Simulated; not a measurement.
This guess for SnS is about to be relaxed.

```
CELL_PARAMETERS angstrom
6.11024 0.00000 0.00000
-3.05512 5.29163 0.00000
0.00000 0.00000 3.87726
ATOMIC_POSITIONS crystal
Sn 0.31277 0.00000 0.33333
Sn 0.00000 0.31277 0.66667
Sn 0.68723 0.68723 0.00000
S 0.68723 0.00000 0.33333
S 0.00000 0.68723 0.66667
S 0.31277 0.31277 0.00000
```

Level of theory: DFT PBE, scalar-relativistic, plane waves, PAW. Cutoff 420 eV, Gaussian smearing, Γ-centred meshes. Cell and atoms relax first on a coarse mesh and then on a finer one. In between, the cell is made exact in the group found at 0.06 Å. In metals the finer mesh still leaves noise of several meV/atom or more. The steps can't lower the symmetry of their start. No spin polarisation.

A guess keeps its type if space group and coordination stay and the shape of the cell changes little (axis ratios within about 15 %, angles within 6°); the volume may change.

**Question.** Will the relaxed cell still be of the starting type?

**Answer.** It keeps its type. The symmetry stays P3_121 (No. 152). The volume per atom grows by 44.5 %, from 20.9 to 30.2 Å³. The shortest distance goes from 2.29 Å (Sn–S) to 2.49 Å (Sn–S). The ratio c/a of the conventional cell changes by a factor of 0.93. Counting neighbours within 15 % of an atom's shortest distance, the start has S 3, Sn 3 and the end S 3, Sn 3.

The last run used a 6×6×10 mesh (in the run's order of axes) for its 6-atom cell and Gaussian smearing of 0.10 eV. A structure relaxed within its symmetry needn't be a true minimum.

Wall time of the runs with 6 atoms in the input, where recorded: PBE single point, 2.5 s; PBE cell relaxation (2 runs), 26 s to 3.4 min each. They ran on one thread of Intel Xeon 6975P-C (Granite Rapids). Launch command: `dft run input.yaml --threads 1 --pin off --max-ram 2560MiB --backend cpu --events-out ev --progress --plain --runs-dir out`. This isn't a like-for-like benchmark. The hosts were shared, so the times are rough. The program was a development build.
